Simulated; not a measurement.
## Structure search for ZnSe4

Theory: DFT PBE, scalar-relativistic, plane waves, PAW. Settings: cutoff 420 eV, Γ-centred meshes spaced at most about 0.3 Å⁻¹, and about 0.25 Å⁻¹ or finer for metals (2π included), Gaussian smearing. No spin polarisation.

Formation energies are uncorrected and refer to the elements' standard structures at the same level.

Temperature and zero-point effects are left out. Larger cells and other orderings weren't all tried, so the list isn't exhaustive. Weakly bound directions are ill-defined at this level, which has no dispersion term (P2_1/m, Cmmm), and this can change margins and order among such cells. Kohn–Sham gaps at this level usually fall short of measured ones. The reference form of Se is held partly by dispersion forces, which this level lacks.

Invented guesses were relaxed alike, and ends that match in structure were merged. ΔE counts from the first row. Coordination counts Se atoms around Zn (those within 1.25 times the shortest such distance or 1.15 times the sum of covalent radii).

| # | reached from | type and space group | atoms | Å³/atom | coordination | ΔE (meV/atom) | gap on mesh (eV) |
| --- | --- | --- | --- | --- | --- | --- | --- |
| 1 | a cell proposed by chemical analogy | C2 (No. 5) | 5 | 26.0 | Zn 4 | 0 | 0.77 |
| 2 | a cell proposed by chemical analogy | P2_1/m (No. 11) | 10 | 29.2 | Zn 4 | 15 | 0.00 |
| 3 | HgAu4 type (R-3m) | R-3m (No. 166) | 5 | 21.4 | Zn 6 | 81 | 0.00 |
| 4 | YbAu4 type (I4/m) | I4/m (No. 87) | 5 | 27.2 | Zn 4 | 136 | 0.00 |
| 5 | random cell | Cmmm (No. 65) | 5 | 28.0 | Zn 4 | 172 | 0.00 |
| 6 | random cell | P6_3/mmc (No. 194) | 10 | 37.2 | Zn 3 | 259 | 0.00 |

The lowest: Space group C2 (No. 5), monoclinic, a = 6.764 Å, b = 4.848 Å, c = 8.299 Å, β = 107.1°. Around Zn lie 4 Se at 2.50–2.54 Å; Se on its first site has 1 Se at 2.30 Å and 1 Se at 2.49 Å; Se on its second site is surrounded by 1 Se at 2.49 Å and 2 Zn at 2.50–2.54 Å. Its energy over the elements is −0.117 eV/atom. A negative formation energy is needed for stability but isn't enough: competing phases decide. An observed structure of this formula, if there is one, may be missing.

```cif
data_structure
_symmetry_space_group_name_H-M 'P 1'
_symmetry_Int_Tables_number 1
_cell_length_a 4.1610
_cell_length_b 4.1610
_cell_length_c 8.2990
_cell_angle_alpha 103.794
_cell_angle_beta 103.794
_cell_angle_gamma 71.268
_cell_volume 130.09
loop_
_atom_site_label
_atom_site_type_symbol
_atom_site_fract_x
_atom_site_fract_y
_atom_site_fract_z
_atom_site_occupancy
Zn1 Zn 0.98679 0.01321 0.00000 1
Se1 Se 0.64923 0.67428 0.59661 1
Se2 Se 0.32572 0.35077 0.40339 1
Se3 Se 0.59478 0.94453 0.16788 1
Se4 Se 0.05547 0.40522 0.83212 1
```

The second: Space group P2_1/m (No. 11), monoclinic, a = 4.047 Å, b = 3.944 Å, c = 18.330 Å, β = 94.7°. Zn has 4 Se at 2.51–2.53 Å and 4 Zn at 2.83 Å; around Se on its first site lie 2 Se at 2.43 Å; Se on its second site has 2 Se at 2.43 Å; Se on its third site has 2 Se at 2.43 Å; 1 more site not described. Counting Se atoms around Zn, the first and the second both have Zn 4. The first holds Se–Se units of three or more atoms (shortest 2.30 Å); the second holds Se–Se chains (shortest 2.43 Å). Cells relaxed within their symmetry can be saddle points. Some types were kept out of the candidates beforehand, so the set may lack a known form.
